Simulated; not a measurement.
Calculated with an electronic-structure code: MnSe, relaxation

Launch command:

```bash
dft run input.yaml --threads 2 --pin off --max-ram 4096MiB --backend cpu --events-out ev --progress --plain --runs-dir out
```

input.yaml:

```yaml
crystal:
  lattice:
    - [5.50022858, 2.75011429, 2.75011429]
    - [2.75011429, 5.50022858, 2.75011429]
    - [2.75011429, 2.75011429, 5.50022858]
  atoms:
    - { symbol: Mn, position: [0.0, 0.0, 0.0], spin: 4.5 }
    - { symbol: Mn, position: [0.5, 0.5, 0.5], spin: -4.5 }
    - { symbol: Se, position: [0.25, 0.25, 0.25] }
    - { symbol: Se, position: [0.75, 0.75, 0.75] }
kpoints:
  mp_grid: { grid: [6, 6, 6], shift: [0, 0, 0] }
magnetization:
  spin_polarized: true
scf:
  occupations: { method: fermi_dirac, width: 0.0675 }
  lower_state_search: "off"
hamiltonian:
  pseudopotentials: { kind: paw }
  xc: pbe
  hubbard:
    sites: [{ species: Mn, l: d, u_eff: 1.87 }]
    projectors: all-electron-ortho-atomic
basis:
  ecutwfc: 420
  fft_grid_basis: typed
relax:
  max_steps: 80
  cell: { p_target: 0.0 }
output:
  forces: true
  stress: true
  eigenvalues: true
  bader: true
  populations: true
  elf: true
  write_potential: true
  volumetric_format: npy
  dos:
    e_range: [-12, 8]
    de: 0.05
    projected: { site_lists: { Mn: [Mn], Se: [Se] } }
checkpoint:
  read: saved_state
```

Origin of the cell: a known structure type with other elements, at an estimated volume, so it need not be a known compound.

The saved state is a converged single point of the same cell, with its larger moments on Mn1 up, Mn2 down.

Steps («new basis» is an SCF on plane waves selected anew at the same cell):

```json
{"step": "1", "ΔF (meV/atom)": "0.0", "max force component (eV/Å)": "0.000", "P (GPa)": "-0.93", "volume (Å³)": "83.20", "SCF iterations": "8", "step was": "accepted"}
{"step": "2", "ΔF (meV/atom)": "-0.9", "max force component (eV/Å)": "0.000", "P (GPa)": "0.41", "volume (Å³)": "81.49", "SCF iterations": "6", "step was": "accepted"}
{"step": "3", "ΔF (meV/atom)": "-1.0", "max force component (eV/Å)": "0.000", "P (GPa)": "-0.01", "volume (Å³)": "82.00", "SCF iterations": "5", "step was": "accepted"}
{"step": "4", "ΔF (meV/atom)": "-1.0", "max force component (eV/Å)": "0.000", "P (GPa)": "-0.01", "volume (Å³)": "82.00", "SCF iterations": "7", "step was": "new basis"}
```

The starting structure.

Space group Fm-3m (No. 225); the run's cell has a = 6.736 Å, b = 6.736 Å, c = 6.736 Å, α = 33.56°, β = 33.56°, γ = 33.56°. Shortest distances: Mn–Se 2.75 Å.

After:

Space group R-3m (No. 166); the run's cell has a = 6.684 Å, b = 6.684 Å, c = 6.684 Å, α = 33.72°, β = 33.72°, γ = 33.72°. Shortest distances: Mn–Se 2.74 Å.

```
CELL_PARAMETERS angstrom
5.46420 2.72247 2.72247
2.72247 5.46420 2.72247
2.72247 2.72247 5.46420
ATOMIC_POSITIONS crystal
Mn 0.00000 0.00000 0.00000
Mn 0.50000 0.50000 0.50000
Se 0.25000 0.25000 0.25000
Se 0.75000 0.75000 0.75000
```

```
Free energy lowered by                                  : 1.0 meV/atom
Volume change                                           : -1.43 %
Final pressure                                          : -0.01 GPa
Relaxation steps listed                                 : 4
Site moments at the end (small spheres, which read low) : Mn1 +4.4, Mn2 -4.4 μB
Total moment                                            : 0.00 μB
```

Caveats: the magnetic state was chosen at the start cell and may not be the lowest after relaxing; the relaxation held the start's symmetry, so the end may be a saddle point.

The run took 47 s on 2 threads of Arm Neoverse V1, on a shared host, peak memory 0.66 GiB, from a saved density.
